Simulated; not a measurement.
Sr2YReO6, settings compared

The input file (plane waves):

```yaml
crystal:
  lattice:
    - [0.0, 4.084798, 4.084798]
    - [4.084798, 0.0, 4.084798]
    - [4.084798, 4.084798, 0.0]
  atoms:
    - { symbol: O, position: [0.75, 0.25, 0.25] }
    - { symbol: O, position: [0.25, 0.75, 0.25] }
    - { symbol: O, position: [0.25, 0.75, 0.75] }
    - { symbol: O, position: [0.75, 0.25, 0.75] }
    - { symbol: O, position: [0.25, 0.25, 0.75] }
    - { symbol: O, position: [0.75, 0.75, 0.25] }
    - { symbol: Re, position: [0.0, 0.0, 0.0] }
    - { symbol: "Y", position: [0.5, 0.5, 0.5] }
    - { symbol: Sr, position: [0.25, 0.25, 0.25] }
    - { symbol: Sr, position: [0.75, 0.75, 0.75] }
  symmetry: { tolerance: 0.0003 }
kpoints:
  mp_grid: { grid: [4, 4, 4], shift: [0, 0, 0] }
magnetization:
  spin_polarized: false
scf:
  occupations: { method: gaussian, width: 0.0762 }
hamiltonian:
  pseudopotentials: { kind: paw }
  xc: pbe
basis:
  ecutwfc: 420
output:
  forces: true
  stress: true
  eigenvalues: true
```

The command:

```bash
dft run input.yaml --threads 1 --pin off --max-ram 2560MiB --backend cpu --events-out ev --progress --plain --runs-dir out
```

Origin of the cell: a known structure type with other elements, at an estimated volume, so it need not be a known compound.

Output of this run (shortened):

```
Pseudopotentials: kind: paw
Pseudopotential: O, paw, valence charge 6, recommended cutoff 420 eV (normal), O.paw
Pseudopotential: Re, paw, valence charge 15, recommended cutoff 420 eV (normal), Re.paw
Pseudopotential: Y, paw, valence charge 11, recommended cutoff 420 eV (normal), Y.paw
Pseudopotential: Sr, paw, valence charge 10, recommended cutoff 420 eV (normal), Sr.paw
Functional definition: PBE
  exchange = pbe_x(kappa = kappa, mu = beta*pi^2/3)
  correlation = pbe_c(beta = beta)
Crystal: 10 atoms, lattice volume = 136.314 Å³
Basis set: ecut = 420 eV, 2685 PW (Γ), exchange–correlation on 80×80×80 points (8 copies of the dense FFT grid, shifted against one another)
Bands: 51, of which v1, the nominal top of the filled ones, is band 41 counted from 1 (40 counted from 0)
Symmetry: 48 space group operations
[… 10 lines left out …]
Initial density: superposition of atomic densities (neutral atoms: chi_scale 0, normalization atom), corrected by the library's trained network
Functional: x = pbe(κ = 0.804, μ = 0.219515), c = pbe(β = 0.066725)
SCF iter   1: F=—  HF=-25219.088022 eV  Δρ=1.23e-3  dr2=2.26e-3  defer=10
SCF iter   2: F=—  HF=-25219.091787 eV  Δρ=6.37e-4  dr2=6.19e-4  defer=18
SCF iter   3: F=—  HF=-25219.091936 eV  Δρ=2.44e-4  dr2=5.15e-5  defer=5
SCF iter   4: F=—  HF=-25219.092033 eV  Δρ=5.83e-5  dr2=4.45e-6  defer=5
SCF iter   5: F=—  HF=-25219.092033 eV  Δρ=2.04e-5  dr2=6.99e-7  defer=5
SCF iter   6: F=-25219.092033 eV  HF=-25219.092033 eV  Δρ=5.04e-6  dr2=5.22e-8
SCF 1 converged in 6 iterations: F = -25219.092033 eV  dr2 = 5.22e-8
SCF converged after 6 iterations
Free energy (F): -25219.092033 eV
Harris-Foulkes:  -25219.092033 eV  (|F-HF|=2.13e-8)
Internal energy: -25219.081215 eV  (E = F + TS)
E sigma→0 (E₀):  -25219.086624 eV
Entropy (-TS):   -0.010818 eV (-1.082 meV/atom)
Fermi energy:    11.813160 eV
--- Per-component energies (eV) ---
  E_band       = -395.042418
  E_kinetic    = 2396.305989
  E_local      = -4990.469408  (includes V_loc(G=0)·N_el)
  E_nonlocal   = 790.285731
  E_hartree    = 1649.569570
  E_xc         = -1372.020460
  E_vxc        = -1399.256728  (∫ρ·V_xc dr)
  E_paw        = -17821.286820  (= ΣΔE_a)
  E_vpaw       = -491.070966  (= ΣTr[D̂ρ^β])
  E_aug_tail   = 0.014645  (compensation charges beyond the density's cutoff)
  E_ewald      = -5871.480461
  E_smearing   = -0.010818  (= −TS)
  Σ components = -25219.092033   (vs F -25219.092033, Δ=0.00e0)
--- Forces (eV/Å), atoms counted from 1 ---
  atom   1  O     -4.780377    -0.000000    -0.000000
  atom   2  O      0.000000    -4.780377    -0.000000
  atom   3  O      4.780377    -0.000000    -0.000000
[… 2 lines left out …]
  atom   6  O     -0.000000     0.000000     4.780377
  atom   7  Re    -0.000000     0.000000     0.000000
  atom   8  Y      0.000000    -0.000000    -0.000000
  atom   9  Sr     0.000000    -0.000000    -0.000000
  atom  10  Sr     0.000000    -0.000000     0.000000
  max |Σ_I F_I| component: 2.66e-15 eV/Å
--- Stress (GPa, compression-positive) ---
        6.943591       0.000000       0.000000
        0.000000       6.943591       0.000000
        0.000000      -0.000000       6.943591
  P = ⅓ Tr σ = 6.9436 GPa (69.436 kbar)
```

The same input was run again with these changes:

1. `scf.convergence.dr2_threshold` default → 1.0e-08; `total_charge` default → -1; `scf.eigensolver.kind` default → davidson; `basis.precision` default → f64
2. `total_charge` default → 1
3. `basis.ecutwfc` 420 → "200 eV"
4. `magnetization` { spin_polarized: false } → { spin_polarized: true } (starts: ferro); typed moments: O1 3, O2 1, O3 2, O4 2, O5 2, O6 1, Re7 2, Y8 1, Sr9 1, Sr10 2

| run | end | SCF iterations | P (GPa) | max force component (eV/Å) | moment (μB) | ΔE(σ→0) (meV/atom) |
| --- | --- | --- | --- | --- | --- | --- |
| base | converged | 6 | 6.94 | 4.780 | – | 0 |
| 1 | converged | 9 | – | 3.736 | – | – |
| 2 | converged | 8 | – | 5.818 | – | – |
| 3 | converged | 8 | 12.28 | 4.679 | – | 4309.87 |
| 4 | converged | 12 | 8.05 | 4.656 | 2.00 | -13.76 |

Energies are compared only where functional, datasets, charge and starting cell are the same.

Not properties of the system: run 3 (too coarse or loose: `basis.ecutwfc` = "200 eV").

Caveats of the base run: no moments, though an odd count or open d shells may carry them; no spin-orbit coupling, though heavy elements are present; the k mesh is coarse if the cell is a metal.

Run 1: charged cell with a uniform background, whose pressure depends on convention.
Run 2: charged cell with a uniform background, whose pressure depends on convention.
Run 3: the cutoff lies below the datasets' advice.
Run 4: one start, so the magnetic state may not be the lowest; typed moments were cut to what the open shells hold.

The base run took 3.6 s on 1 thread of Arm Neoverse V2, on a shared host, peak memory 0.41 GiB, from the program's own first density.
